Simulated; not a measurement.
A simulated pattern of a form of GeAs₂. Kinematic powder pattern with Cu Kα radiation (1.5418 Å), neutral-atom form factors and the Lorentz–polarisation factor, no thermal motion; peaks from 8° to 90° over 1 % of the strongest.

| 2θ (°) | d (Å) | I (%) |
| --- | --- | --- |
| 15.76 | 5.624 | 15 |
| 23.14 | 3.845 | 52 |
| 23.89 | 3.725 | 5.3 |
| 28.75 | 3.105 | 100 |
| 31.82 | 2.812 | 5.2 |
| 36.21 | 2.481 | 1.4 |
| 37.72 | 2.385 | 18 |
| 38.21 | 2.356 | 32 |
| 40.18 | 2.244 | 28 |
| 41.56 | 2.173 | 6.4 |
| 47.29 | 1.922 | 28 |
| 48.56 | 1.875 | 5.8 |
| 48.91 | 1.862 | 7.4 |
| 50.55 | 1.806 | 26 |
| 51.71 | 1.768 | 18 |
| 51.76 | 1.766 | 4.8 |
| 54.77 | 1.676 | 19 |
| 54.82 | 1.675 | 12 |
| 55.14 | 1.666 | 19 |
| 57.72 | 1.597 | 5.7 |
| 59.54 | 1.553 | 1.7 |
| 60.63 | 1.527 | 1.1 |
| 62.35 | 1.489 | 1.1 |
| 63.41 | 1.467 | 3.8 |
| 66.08 | 1.414 | 5.3 |
| 66.50 | 1.406 | 4.7 |
| 71.39 | 1.321 | 7.1 |
| 71.76 | 1.315 | 2.1 |
| 73.92 | 1.282 | 2.5 |
| 73.97 | 1.282 | 6.5 |
| 74.23 | 1.278 | 4.3 |
| 76.46 | 1.246 | 1.1 |
| 76.50 | 1.245 | 7.0 |
| 78.97 | 1.212 | 2.6 |
| 79.37 | 1.207 | 5.4 |
| 80.55 | 1.192 | 5.9 |
| 81.77 | 1.178 | 3.3 |
| 83.03 | 1.163 | 6.0 |
| 83.94 | 1.153 | 8.5 |
| 83.98 | 1.152 | 2.3 |
| 85.50 | 1.136 | 11 |
| 86.79 | 1.122 | 3.4 |
| 89.25 | 1.097 | 1.5 |

The cell is a computed one, relaxed with DFT PBE, scalar-relativistic, plane waves, PAW, from a structure search; it needn't be the ground state.

Question: Which cell and structure give it?

Answer: Space group P-42_1m (No. 113), tetragonal, a = 5.267 Å, c = 5.624 Å. Ge has 4 As at 2.49 Å; As is surrounded by 1 As at 2.48 Å and 2 Ge at 2.49 Å.

```cif
data_structure
_symmetry_space_group_name_H-M 'P-42_1m'
_symmetry_Int_Tables_number 113
_cell_length_a 5.2673
_cell_length_b 5.2673
_cell_length_c 5.6239
_cell_angle_alpha 90.000
_cell_angle_beta 90.000
_cell_angle_gamma 90.000
_cell_volume 156.03
loop_
_atom_site_label
_atom_site_type_symbol
_atom_site_symmetry_multiplicity
_atom_site_Wyckoff_symbol
_atom_site_fract_x
_atom_site_fract_y
_atom_site_fract_z
_atom_site_occupancy
Ge1 Ge 2 a 0.50000 0.50000 0.00000 1
As1 As 4 e 0.83376 0.33376 0.27321 1
```

This is the computed cell; others can give like lines.

No dispersion correction is applied, so the spacing and binding between layers, chains or molecules are poorly described.

Timing: one of the runs behind this, the PBE cell relaxation (6 atoms in its input), needed 2.9 min on one thread of Intel Xeon at 2.7 GHz, with a peak memory of 0.55 GiB. Command: `dft run input.yaml --threads 1 --pin off --max-ram 2560MiB --backend cpu --events-out ev --progress --plain --runs-dir out`. The host was shared, and the program was a development build.
